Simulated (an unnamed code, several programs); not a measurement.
NaF built on the h-MgO prototype, relaxed with r2SCAN in the unnamed code (plane waves, PAW): the symmetry is P6_3/mmc (No. 194, hexagonal); conventional cell a = 3.868 Å, c = 4.551 Å, 14.74 Å³ an atom. Na has 5 F at 2.23–2.28 Å; F has 5 Na at 2.23–2.28 Å. The cell was then scaled with its shape and fractional coordinates held, which makes it stiffer than a relaxed compression. These are computed values for a spin-unpolarised cell that may be hypothetical; none is a measurement.

| V (Å³/atom) | E (meV/atom) |
| --- | --- |
| 13.859 | 8.12 |
| 14.301 | 1.95 |
| 14.744 | 0.00 |
| 15.628 | 6.23 |

**Question.** Pass a cubic E = c₀ + c₁u + c₂u² + c₃u³, with u = V − 14.633 Å³, through these points.

**Answer.** c₀ = 0.13, c₁ = -2.180, c₂ = 9.578, c₃ = -1.2275 (meV and Å³).

**Question.** Where is the minimum, and what bulk modulus follows?

**Answer.** dE/du = 0 at u = +0.116, so V₀ = 14.75 Å³. B = V₀ d²E/dV² = 14.75 × (2c₂ + 6c₃u) = 14.75 × 18.299 = 270 meV/Å³, and 1 meV/Å³ is 0.16022 GPa: 43 GPa. A third-order Birch-Murnaghan fit to all five points gives 14.75 Å³ and 43 GPa.

**Question.** Predict the energy and the pressure at the withheld volume, 15.186 Å³.

**Answer.** With u = +0.553: E ≈ 1.65 meV and P = −dE/dV ≈ -1.17 GPa. The run gives 1.61 meV and, from its stress, -1.16 GPa.

Timing: 5 of the runs behind this (r2SCAN single point; inputs of 4 atoms) needed 1.2 to 1.3 s of wall time each (median 1.3 s), on 2 threads of Intel Xeon 6975P-C (Granite Rapids). Launch command: `dft run input.yaml --threads 2 --pin off --max-ram 2764MiB --backend cpu --events-out ev --progress --plain --runs-dir out`. The hosts were shared with other jobs. The unnamed code was a development build.
